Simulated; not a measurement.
## Relaxing germanium (fcc)

All numbers below come from an electronic-structure code, DFT, BLYP, plane waves (420 eV) with PAW, scalar-relativistic. The PAW files were generated under PBE, with cores re-solved for the functional.

k-point mesh 13×13×13, Fermi-Dirac smearing 0.1 eV, no spin polarisation. Cell and atoms relax.

Starting structure:

```yaml
crystal:
  lattice:
    - [0.0, 2.1267354152, 2.1267354152]
    - [2.1267354152, 0.0, 2.1267354152]
    - [2.1267354152, 2.1267354152, 0.0]
  atoms:
    - { symbol: Ge, position: [0.0, 0.0, 0.0] }
hamiltonian:
  xc: blyp
  pseudopotentials:
    kind: paw
    paw:
      Ge: "pseudopotentials/Ge.paw"
basis:
  ecutwfc: 420
  fft_grid_basis: typed
kpoints:
  mp_grid: { grid: [13, 13, 13], shift: [0, 0, 0] }
magnetization:
  spin_polarized: false
scf:
  occupations: { method: fermi_dirac, width: 0.1 }
relax:
  max_steps: 60
  f_tol: 0.01
  cell: {}
```

Task: What cell does the relaxation end in?

Result: Fm-3m with a = 4.436 Å; 21.83 Å³ per atom against 19.24 at the start (13.4 %).

Task: How much energy does the relaxation gain?

Result: 56.8 meV per atom.

Path of the relaxation (the plane waves are chosen anew near the end, which can shift the energy a little):

```
step  E − E(final) (meV/atom)  V (Å³/atom)  P (GPa)  max force (eV/Å)
   0                    56.83       19.238     7.73             0.000
   1                     1.63       22.191    -0.79             0.000
   2                     0.67       21.879    -0.12             0.000
   3                     0.64       21.826     0.00             0.000
   4                     0.00       21.826     0.05             0.000
```

Timing: the BLYP relaxation behind this took 3.2 s on 2 threads of Arm Neoverse V1. The host was shared with other jobs. The program was a development build.
